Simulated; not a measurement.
# Structure optimisation: palladium, bcc

Method: DFT, PBEsol, plane waves (420 eV) with PAW, scalar-relativistic. The PAW files were generated under PBE, with cores re-solved for the functional.

k-point mesh 14×14×14, Fermi-Dirac smearing 0.1 eV, no spin polarisation. Cell and atoms relax.

Starting structure:

```yaml
crystal:
  lattice:
    - [-1.543668153, 1.543668153, 1.543668153]
    - [1.543668153, -1.543668153, 1.543668153]
    - [1.543668153, 1.543668153, -1.543668153]
  atoms:
    - { symbol: Pd, position: [0.0, 0.0, 0.0] }
hamiltonian:
  xc: pbesol
  pseudopotentials:
    kind: paw
    paw:
      Pd: "pseudopotentials/Pd.paw"
basis:
  ecutwfc: 420
  fft_grid_basis: typed
kpoints:
  mp_grid: { grid: [14, 14, 14], shift: [0, 0, 0] }
magnetization:
  spin_polarized: false
scf:
  occupations: { method: fermi_dirac, width: 0.1 }
relax:
  max_steps: 60
  f_tol: 0.01
  cell: {}
```

Task: The pressure at the start is -0.3 GPa. By how much does the volume change?

Result: From 14.71 to 14.69 Å³ per atom, -0.1 %. The final cell has a = 3.086 Å.

Task: How much energy does the relaxation gain?

Result: 0.0 meV per atom.

Path of the relaxation (the plane waves are chosen anew near the end, which can shift the energy a little):

| step | E − E(final) (meV/atom) | V (Å³/atom) | P (GPa) | max force (eV/Å) |
| --- | --- | --- | --- | --- |
| 0 | 0.01 | 14.714 | -0.25 | 0.000 |
| 1 | 0.00 | 14.682 | 0.17 | 0.000 |
| 2 | -0.01 | 14.695 | 0.00 | 0.000 |
| 3 | 0.00 | 14.695 | 0.00 | 0.000 |

Time and hardware: the PBEsol relaxation behind this took 2.3 s of wall time on 2 threads of Arm Neoverse V1. The command was `dft run input.yaml --threads 2 --pin off --max-ram 5120MiB --backend cpu --events-out ev --progress --plain --runs-dir out`. The host was shared with other jobs. The program was a development build.
